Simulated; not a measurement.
Wurtzite CdO, relaxed with r2SCAN. The symmetry is P6_3mc (No. 186, hexagonal); conventional cell a = 3.650 Å, c = 5.635 Å, 16.25 Å³ an atom. Cd is surrounded by 4 O at 2.19–2.22 Å; O is surrounded by 4 Cd at 2.19–2.22 Å.

The axes x, y and z are those of this cell:
```
Cd O
1.0
     3.65007    0.00000    0.00000
    -1.82503    3.16105    0.00000
     0.00000    0.00000    5.63499
Cd O
2 2
Direct
  0.33333 0.66667 0.99052
  0.66667 0.33333 0.49052
  0.33333 0.66667 0.38448
  0.66667 0.33333 0.88448
```

Unstrained: With HSE06 the gap is 1.115 eV and direct, at Γ. Meshes: HSE06 6×6×4. Strains are changes of length per length. After each strain the atoms were relaxed again with r2SCAN within the symmetry that the strain leaves, so tilts or polar shifts that break it weren't tested; points keep the names that they have in the unstrained zone. (Calculated; spin-unpolarised; the phase may be known or hypothetical.)

Q: Estimate what isotropic +5.8 % on every length does to the gap.

A: HSE06: the gap goes from 1.115 to 1.002 eV (-0.113 eV); with HSE06 the top three valence levels at Γ, grouped 2+1 from the top over 174 meV, become 2+1 over 23 meV.

The runs are scalar-relativistic, without spin-orbit coupling.

The meshes of the hybrids are coarse, so their gaps aren't converged to the digits shown.

The splittings at Γ are without spin-orbit coupling, which regroups them where it is of like size or larger.

Of two timed runs behind this (HSE06 single point; inputs of 4 atoms), the shorter needed 46 s of wall time and the longer 1.7 min, on 4 threads of Arm Neoverse N1 (where recorded). Launch command of the longer: `dft run input.yaml --threads 4 --pin off --max-ram 4608MiB --backend cpu --events-out ev --progress --plain --runs-dir out`. Some hosts were shared, and the program was a development build.
